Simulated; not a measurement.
## Structure search for Si₃GeC₄

Method: DFT PBE, scalar-relativistic, plane waves, PAW. All cells share a 420 eV cutoff and Γ-centred k meshes spaced at most about 0.3 Å⁻¹ (2π included). No spin polarisation.

Formation energies are uncorrected and refer to the elements' standard structures at the same level.

All energies are static (0 K, no zero-point motion). The comparison covers the computed candidates alone. Kohn–Sham gaps at this level usually fall short of measured ones. The reference form of C is held partly by dispersion forces, which this level lacks.

Invented guesses were relaxed alike, and ends that match in structure were merged. ΔE counts from the first row. Coordination counts C atoms around Ge and Si (those within 1.25 times the shortest such distance or 1.15 times the sum of covalent radii). The ends were matched against large subsets of the Crystallography Open Database and the Materials Project, so a missing match doesn't prove that a structure is unreported.

```tsv
#	reached from	type and space group	atoms	Å³/atom	coordination	ΔE (meV/atom)	gap on mesh (eV)	in databases
1	Si and Ge ordered on zinc blende sites	P-43m (No. 215)	8	10.9	Si 4, Ge 4	0	1.64	no match
2	Si and Ge ordered on zinc blende sites	P-4m2 (No. 115)	8	10.9	Si 4, Ge 4	2	1.42	no match
3	Si/Ge ordered on a cell of SiC	P3m1 (No. 156)	8	10.9	Si 4, Ge 4	9	1.80	no match
4	Si and Ge ordered on wurtzite sites	P3m1 (No. 156)	8	10.9	Si 4, Ge 4	11	2.23	no match
```

The first two are tied within the noise. The first: Space group P-43m (No. 215), cubic, a = 4.435 Å. Si is surrounded by 4 C at 1.90 Å; around Ge lie 4 C at 1.98 Å; C has 3 Si at 1.90 Å and 1 Ge at 1.98 Å. Its energy over the elements is −0.036 eV/atom. A negative formation energy is needed for stability but isn't enough: competing phases decide. An observed structure of this formula, if there is one, may be missing.

```cif
data_structure
_symmetry_space_group_name_H-M 'P-43m'
_symmetry_Int_Tables_number 215
_cell_length_a 4.4354
_cell_length_b 4.4354
_cell_length_c 4.4354
_cell_angle_alpha 90.000
_cell_angle_beta 90.000
_cell_angle_gamma 90.000
_cell_volume 87.26
loop_
_atom_site_label
_atom_site_type_symbol
_atom_site_symmetry_multiplicity
_atom_site_Wyckoff_symbol
_atom_site_fract_x
_atom_site_fract_y
_atom_site_fract_z
_atom_site_occupancy
Si1 Si 3 d 0.00000 0.50000 0.00000 1
Ge1 Ge 1 b 0.50000 0.50000 0.50000 1
C1 C 4 e 0.24285 0.75715 0.75715 1
```

The second: Space group P-4m2 (No. 115), tetragonal, a = 3.137 Å, c = 8.867 Å. Si on a site of symmetry 2mm has 4 C at 1.90–1.91 Å; Si on a site of symmetry -4m2 has 4 C at 1.91 Å; Ge has 4 C at 1.97 Å; C on its first site has 2 Si at 1.90 Å and 2 Ge at 1.97 Å; 1 more site not described. Counting C atoms around Ge and Si, the first and the second both have Si 4, Ge 4. Shaken at random and relaxed again, row 3 came back. Cells without such a test can be saddle points.

```yaml
crystal:
  lattice:
    - [3.13741, 0.00000, 0.00000]
    - [0.00000, 3.13741, 0.00000]
    - [0.00000, 0.00000, 8.86680]
  atoms:
    - { symbol: Si, position: [0.00000, 0.00000, 0.74470] }
    - { symbol: Si, position: [0.00000, 0.00000, 0.25530] }
    - { symbol: Si, position: [0.50000, 0.50000, 0.50000] }
    - { symbol: Ge, position: [0.50000, 0.50000, 0.00000] }
    - { symbol: C, position: [0.50000, 0.00000, 0.13478] }
    - { symbol: C, position: [0.00000, 0.50000, 0.37755] }
    - { symbol: C, position: [0.50000, 0.00000, 0.62245] }
    - { symbol: C, position: [0.00000, 0.50000, 0.86522] }
```
